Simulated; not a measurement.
# BaGe3 (AuCu3-type structure)

Method: PBE, scalar-relativistic; no spin polarisation; PAW, 420 eV, 8×8×8 k-mesh, Gaussian smearing of 0.05 eV; PAW files: the program's generated set soft_2.

```
CELL_PARAMETERS angstrom
4.63454 0.00000 0.00000
0.00000 4.63454 0.00000
0.00000 0.00000 4.63454
ATOMIC_POSITIONS crystal
Ba 0.00000 0.00000 0.00000
Ge 0.00000 0.50000 0.50000
Ge 0.50000 0.50000 0.00000
Ge 0.50000 0.00000 0.50000
```

The structure was built from a prototype; whether the compound forms in it isn't claimed.

The cell is relaxed to zero pressure at this level.

The cell has space group Pm-3m (read at 0.01 Å). In it the stress is 0.00, 0.00, 0.00, 0.00, 0.00, 0.00 GPa and the largest force component 0.000 eV/Å. Each change below starts from this cell, without further relaxation. Stress is in GPa, positive in compression, in the order xx, yy, zz, yz, xz, xy; energies are counted from the cell above and are free energies with the smearing's entropy, which match forces and stress in a metal.

Q: What happens when atom 1 (Ba) is moved by 0.08 Å along y?

A: The energy changes by 21.1 meV per cell, and the force on it along the shift is -0.528 eV/Å (−F/u = 6.60 eV/Å²). Stress: 0.07, 0.08, 0.07, 0.00, 0.00, 0.00.
| atom | Fx (eV/Å) | Fy | Fz |
| --- | --- | --- | --- |
| Ba1 | 0.000 | -0.528 | 0.000 |
| Ge2 | 0.000 | 0.294 | 0.000 |
| Ge3 | 0.000 | 0.294 | 0.000 |
| Ge4 | 0.000 | -0.060 | 0.000 |
In a harmonic crystal the energy would rise by −½F·u = ½ × 6.60 × 0.08² eV = 21.1 meV, which matches.

Q: One atom was moved along a Cartesian axis, and these forces appeared. Which atom, and about how far?
```tsv
atom	Fx (eV/Å)	Fy	Fz
Ba1	-0.015	0.000	0.000
Ge2	0.079	0.000	0.000
Ge3	-0.032	0.000	0.000
Ge4	-0.032	0.000	0.000
```

A: Atom 2 (Ge) is moved by 0.02 Å along x; the energy changes by -0.8 meV per cell.

Q: What stress follows from an engineering strain of -1 % in yy, atoms carried along?

A: 0.24, 0.97, 0.24, 0.00, 0.00, 0.00 GPa; the energy changes by 3.0 meV per cell.
The change of the stress over the strain gives a clamped-atom stiffness of about 97 GPa for this component, a secant value that lies under the elastic constant in tension and over it in compression, by several per cent for each per cent of strain.
In a harmonic crystal the energy would rise by V(½Cε² − σ₀ε), with σ₀ the stress of the unstrained cell, = 3.0 meV, which matches.

Q: What stress follows from an engineering strain of 1 % in zz, atoms carried along?

A: -0.22, -0.22, -0.89, 0.00, 0.00, 0.00 GPa; the energy changes by 2.8 meV per cell.
The change of the stress over the strain gives a clamped-atom stiffness of about 89 GPa for this component, a secant value that lies under the elastic constant in tension and over it in compression, by several per cent for each per cent of strain.
In a harmonic crystal the energy would rise by V(½Cε² − σ₀ε), with σ₀ the stress of the unstrained cell, = 2.8 meV, which matches.

Q: All atoms and the cell are disturbed at random:
```
CELL_PARAMETERS angstrom
4.60596 -0.02659 0.02911
-0.02659 4.63190 -0.01984
0.02911 -0.01984 4.71739
ATOMIC_POSITIONS crystal
Ba 0.99910 0.00495 0.99194
Ge 0.99250 0.49090 0.49540
Ge 0.50293 0.50725 0.00481
Ge 0.50547 0.99690 0.50785
```
Give the energy change, the stress and the forces.

A: 21.4 meV per cell; stress 0.34, -0.15, -1.30, 0.27, -0.33, 0.43 GPa.
```
atom  Fx (eV/Å)      Fy      Fz
 Ba1      0.180  -0.151   0.256
 Ge2     -0.186   0.191  -0.102
 Ge3      0.003   0.012   0.101
 Ge4      0.003  -0.052  -0.255
```

Q: All atoms and the cell are disturbed at random:
```
CELL_PARAMETERS angstrom
4.56514 -0.00931 -0.00916
-0.00931 4.69572 -0.03774
-0.00916 -0.03774 4.63064
ATOMIC_POSITIONS crystal
Ba 0.99992 0.01178 0.02390
Ge 0.98455 0.50605 0.51533
Ge 0.50552 0.49464 0.98499
Ge 0.51002 0.98752 0.47578
```
Give the energy change, the stress and the forces.

A: 72.1 meV per cell; stress 1.88, -0.63, 0.61, 0.36, -0.23, 0.05 GPa.
| atom | Fx (eV/Å) | Fy | Fz |
| --- | --- | --- | --- |
| Ba1 | 0.312 | -0.266 | -0.873 |
| Ge2 | -0.326 | 0.220 | 0.300 |
| Ge3 | 0.048 | 0.354 | -0.270 |
| Ge4 | -0.033 | -0.309 | 0.843 |

Spin–orbit coupling, which matters for such heavy elements, is left out.

Run times: 7 timed runs behind this (PBE single point; inputs of 4 atoms) needed 5.6 to 35 s of wall time each (median 12 s), on 2 threads of Arm Neoverse V2. Launch command: `dft run input.yaml --threads 2 --pin off --max-ram 2662MiB --backend cpu --events-out ev --progress --plain --runs-dir out`. The hosts were shared with other jobs. The program was a development build.
